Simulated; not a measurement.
The cell is HgF₂ (1T monolayer); cell and atoms were relaxed with r2SCAN. In-plane lattice: a = 3.642 Å, b = 3.642 Å, γ = 120.0°; thickness between the outer nuclei 1.95 Å. Around Hg lie 6 F at 2.32 Å; around F lie 3 Hg at 2.32 Å.

```
CELL_PARAMETERS angstrom
3.64158 0.00000 0.00000
-1.82079 3.15370 0.00000
0.00000 0.00000 28.02739
ATOMIC_POSITIONS crystal
Hg 0.00000 0.00000 0.32111
F 0.33333 0.66667 0.35593
F 0.66667 0.33333 0.28630
```
The sheet repeats along a and b alone.

5 runs of a PAW code on this cell differ in the functional (and in the settings that go with it). Levels are in eV from each run's valence top; v1 is the last filled band, c1 the first empty one.

Run A, mean stress +0.2 N/m (compression positive):

| point | v5 | v3 | v1 | c1 | c2 | c3 |
| --- | --- | --- | --- | --- | --- | --- |
| Γ | -2.20 | -1.91 | 0.00 | 3.62 | 8.01 | 9.23 |
| M | -3.02 | -2.06 | -0.18 | 6.79 | 10.18 | 11.09 |
| K | -2.44 | -2.29 | -0.78 | 7.13 | 11.54 | 12.05 |

Run B, mean stress 0.0 N/m (compression positive):

| point | v5 | v3 | v1 | c1 | c2 | c3 |
| --- | --- | --- | --- | --- | --- | --- |
| Γ | -2.15 | -1.81 | 0.00 | 2.32 | 7.03 | 8.44 |
| M | -2.90 | -1.96 | -0.18 | 5.28 | 9.00 | 9.97 |
| K | -2.37 | -2.15 | -0.73 | 5.59 | 10.42 | 10.78 |

Run C, mean stress +0.1 N/m (compression positive):

| point | v5 | v3 | v1 | c1 | c2 | c3 |
| --- | --- | --- | --- | --- | --- | --- |
| Γ | -2.20 | -1.92 | 0.00 | 4.38 | 8.74 | 9.74 |
| M | -3.03 | -2.08 | -0.18 | 7.58 | 10.95 | 11.85 |
| K | -2.46 | -2.30 | -0.78 | 7.93 | 12.31 | 12.81 |

Run D, mean stress +1.3 N/m (compression positive):

| point | v5 | v3 | v1 | c1 | c2 | c3 |
| --- | --- | --- | --- | --- | --- | --- |
| Γ | -2.60 | -2.27 | 0.00 | 12.88 | 14.45 | 14.51 |
| M | -3.45 | -2.60 | -0.20 | 16.88 | 18.17 | 18.21 |
| K | -2.86 | -2.72 | -0.96 | 17.37 | 19.34 | 19.46 |

Run E, mean stress -2.2 N/m (compression positive):

| point | v5 | v3 | v1 | c1 | c2 | c3 |
| --- | --- | --- | --- | --- | --- | --- |
| Γ | -2.19 | -1.79 | 0.00 | 1.71 | 6.26 | 8.17 |
| M | -2.92 | -1.95 | -0.18 | 4.54 | 8.04 | 9.12 |
| K | -2.43 | -2.12 | -0.72 | 4.84 | 9.50 | 9.82 |

Question: Match the runs to LDA, r2SCAN, HSE06, PBE0, Hartree-Fock.

Answer: A is HSE06, B is r2SCAN, C is PBE0, D is Hartree-Fock, E is LDA. In order of the gap: LDA 1.71, r2SCAN 2.32, HSE06 3.62, PBE0 4.38, Hartree-Fock 12.88 eV.

These are computed values for a spin-unpolarised cell that may be hypothetical; none is a measurement.

Spin-orbit coupling is left out; in compounds of Pb, Bi, Tl or Hg it can lower a gap by up to about 1 eV, split its edges or invert the bands.

The program warns that its thresholds are loose for a hybrid's stress.

The meshes of the hybrids are coarse, so their gaps aren't converged to the digits shown.

Cost: 8 timed runs behind this (inputs of 3 atoms) took 4.8 to 34 s of wall time each (median 21 s), on 2 threads of AMD EPYC 7R13 (Zen 3), plus one NVIDIA H100 GPU for 5 of the runs. Among them: LDA single point, 4.8 s on 2 threads; PBE band structure, 5.2 s on 2 threads; r2SCAN single point, 11 s on 2 threads; PBE relaxation, 28 s on one NVIDIA H100 GPU, with 2 threads; PBE0 single point, 31 s on one NVIDIA H100 GPU, with 2 threads; HSE06 single point, 34 s on one NVIDIA H100 GPU, with 2 threads. The times give a sense of scale, and aren't a controlled comparison. The hosts were shared with other jobs. The program was a development build.
